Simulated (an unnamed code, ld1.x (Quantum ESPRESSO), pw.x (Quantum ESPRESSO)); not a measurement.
## From atom to crystal: TM potential for Ti

| Property | Result |
| --- | --- |
| Element | titanium |
| Generator | ld1.x (Quantum ESPRESSO) 7.5 |
| Type | norm-conserving Troullier–Martins (Kleinman–Bylander form) |
| Functional | PBE |
| Relativity | scalar-relativistic |
| Frozen core | [Ar] |
| Valence charge | 4 |
| Reference configuration | 3d2 4s1.75 4p0.25 |
| Partial waves | 4s (bound): rc 3.24 bohr; 4p (bound): rc 3.65 bohr; 3d (bound): rc 2.60 bohr |
| Local potential | all-electron potential smoothed inside 2.50 bohr (lloc = -1) |
| Core correction | a·sin(br)/r model core inside 1.00 bohr |

Atomic tests: cutoffs needed: 35 Ry and 40 Ry (the cutoffs (Ry, on a coarse ladder) from which the occupation-weighted sum of valence levels, in a spherical-Bessel basis at the reference potential, stays within 10 and 1 mRy of its value at 400 Ry); ghost test: no extra level below or beside the all-electron valence levels (s, p, d, f tested) (spherical-Bessel basis up to 400 Ry, 20 bohr box); largest excitation error: +59 meV (all-electron minus pseudo) for 3d1 4s2 4p1, out of 7 test configurations.

Crystal test: bcc Ti in pw.x 7.5, no spin, 14³ k-points, Fermi–Dirac smearing 0.01 Ry, cutoffs 50/200 Ry. The reference is all-electron LAPW (unnamed code) with the same functional, mesh and smearing; V0 and B0 come from Birch–Murnaghan fits to the pressures at five volumes. Errors are pseudo minus all-electron; Δ is the rms difference of the E(V) curves that follow from these fits, minima aligned, over ±6 % about the mean V0. Mesh and smearing are coarse, so the numbers serve the comparison and aren't converged zero-temperature values; the lattice is a test structure that the element need not adopt.

| V (Å³/atom) | P all-electron (GPa) | P pseudo (GPa) |
| --- | --- | --- |
| 16.476 | 6.10 | 6.79 |
| 16.909 | 3.01 | 3.60 |
| 17.343 | 0.23 | 0.75 |
| 17.777 | -2.25 | -1.81 |
| 18.210 | -4.47 | -4.10 |

All-electron: a0 = 3.264 Å (V0 = 17.38 Å³/atom), B0 = 104.1 GPa.

Pseudopotential: mean pressure error (GPa): +0.52; a0 (Å): 3.269; a0 error (%): +0.16; B0 error (%): +1.3; Δ (meV/atom): 1.9. The largest radius (3.65 bohr) exceeds half the bond length (2.67 bohr), so the spheres overlap, which is one possible source of error among others. The logarithmic derivative shows an extra or strongly shifted pseudo pole above the reference energy (s near 0.83 Ry).

Question: At the middle volume, how do free energy and pressure move when the wave cutoff is lowered (ecutrho kept at four times it)?

Answer:

```csv
cutoff (Ry),shift of F (meV/atom),shift of P (GPa)
22,+2911.8,-81.72
30,+313.6,-17.90
40,+7.6,-0.83
```

Input at the middle volume:

```
&control
  calculation='scf', prefix='x', pseudo_dir='./', outdir='./tmp', tstress=.true., disk_io='none'
/
&system
  ibrav=0, nat=1, ntyp=1, ecutwfc=50, ecutrho=200, nbnd=9,
  occupations='smearing', smearing='fd', degauss=0.01
/
&electrons
  conv_thr=1e-09, mixing_beta=0.4, electron_maxstep=70
/
ATOMIC_SPECIES
Ti 1.0 Ti.UPF
CELL_PARAMETERS angstrom
  -1.63062743 1.63062743 1.63062743
  1.63062743 -1.63062743 1.63062743
  1.63062743 1.63062743 -1.63062743
ATOMIC_POSITIONS crystal
Ti 0.0000 0.0000 0.0000
K_POINTS automatic
14 14 14 0 0 0
```

```bash
pw.x < Ti.scf.in > Ti.scf.out
```

Lines of the output:

```
Message from routine setup:
     using ibrav=0 with symmetry is DISCOURAGED, use correct ibrav instead
     lattice parameter (alat)  =       5.3372  a.u.
     unit-cell volume          =     117.0364 (a.u.)^3
     number of electrons       =         4.00
     number of Kohn-Sham states=            9
     kinetic-energy cutoff     =      50.0000  Ry
     charge density cutoff     =     200.0000  Ry
     scf convergence threshold =      1.0E-09
     Exchange-correlation= PBE
     number of k points=   104  Fermi-Dirac smearing, width (Ry)=  0.0100
     iteration #  1     ecut=    50.00 Ry     beta= 0.40
     total energy              =     -19.78120484 Ry
     estimated scf accuracy    <       0.03852834 Ry
     iteration #  2     ecut=    50.00 Ry     beta= 0.40
     total energy              =     -19.78491452 Ry
     estimated scf accuracy    <       0.00155137 Ry
     iteration #  3     ecut=    50.00 Ry     beta= 0.40
     total energy              =     -19.78526621 Ry
     estimated scf accuracy    <       0.00002398 Ry
     iteration #  4     ecut=    50.00 Ry     beta= 0.40
     total energy              =     -19.78526804 Ry
     estimated scf accuracy    <       0.00000328 Ry
     iteration #  5     ecut=    50.00 Ry     beta= 0.40
     total energy              =     -19.78526873 Ry
     estimated scf accuracy    <       0.00000001 Ry
     iteration #  6     ecut=    50.00 Ry     beta= 0.40
     the Fermi energy is     8.1528 ev
!    total energy              =     -19.78526874 Ry
     estimated scf accuracy    <          1.1E-10 Ry
     smearing contrib. (-TS)   =      -0.01038383 Ry
     The total energy is F=E-TS. E is the sum of the following terms:
     one-electron contribution =       5.76837189 Ry
     hartree contribution      =       0.17152170 Ry
     xc contribution           =     -16.26663902 Ry
     ewald contribution        =      -9.44813947 Ry
     convergence has been achieved in   6 iterations
          total   stress  (Ry/bohr**3)                   (kbar)     P=        7.49
     Message from routine punch:
     Nothing written, as per user request (disk_io='none')
```

The run at the middle volume (104 k-points, 6 iterations) took about 5.3 s on one core of a shared host (Neoverse-V2, 96 threads, 742 GiB, load 64).
